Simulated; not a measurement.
A trial cell of Si2Sn, before relaxation:

```cif
data_structure
_symmetry_space_group_name_H-M 'P 1'
_symmetry_Int_Tables_number 1
_cell_length_a 3.8500
_cell_length_b 3.8500
_cell_length_c 5.1000
_cell_angle_alpha 90.000
_cell_angle_beta 90.000
_cell_angle_gamma 120.000
_cell_volume 65.47
loop_
_atom_site_label
_atom_site_type_symbol
_atom_site_fract_x
_atom_site_fract_y
_atom_site_fract_z
_atom_site_occupancy
Si1 Si 0.33333 0.66667 0.42000 1
Si2 Si 0.66667 0.33333 0.58000 1
Sn1 Sn 0.00000 0.00000 0.00000 1
```

All numbers below come from an electronic-structure code, DFT PBE, scalar-relativistic, plane waves, PAW. Cutoff 420 eV, Gaussian smearing, Γ-centred meshes. Cell and atoms relax first on a coarse mesh, the cell is then made exact in the group found at 0.06 to 0.08 Å, and last on a converged mesh; the steps can't lower the symmetry of their start. No spin polarisation.

A guess keeps its type if space group and coordination stay and the shape of the cell changes little (axis ratios within about 15 %, angles within 6°); the volume may change.

Task: Does this structure survive the relaxation?

Result: It keeps its type. The symmetry stays P-3m1 (No. 164). The volume per atom shrinks by 4.7 %, from 21.8 to 20.8 Å³. The shortest distance goes from 2.37 Å (Si–Si) to 2.41 Å (Si–Si). The ratio c/a of the conventional cell changes by a factor of 1.01. Counting neighbours within 15 % of an atom's shortest distance, the start has Si 3, Sn 6 and the end Si 3, Sn 6.

The last run used a 12×12×8 mesh (in the run's order of axes) for its 3-atom cell and Gaussian smearing of 0.10 eV. A structure relaxed within its symmetry needn't be a true minimum. Another cell of the same search, in Imma, lies 112 meV/atom lower, so this cell isn't the stable form at this level.

Timing: 3 of the runs behind this (PBE cell relaxation; inputs of 3 to 6 atoms) needed 7.3 s to 2.6 min of wall time each, on one thread of Intel Xeon Platinum 8488C (Sapphire Rapids). Launch command: `dft run input.yaml --threads 1 --pin off --max-ram 2560MiB --backend cpu --events-out ev --progress --plain --runs-dir out`. The hosts were shared with other jobs. The program was a development build.
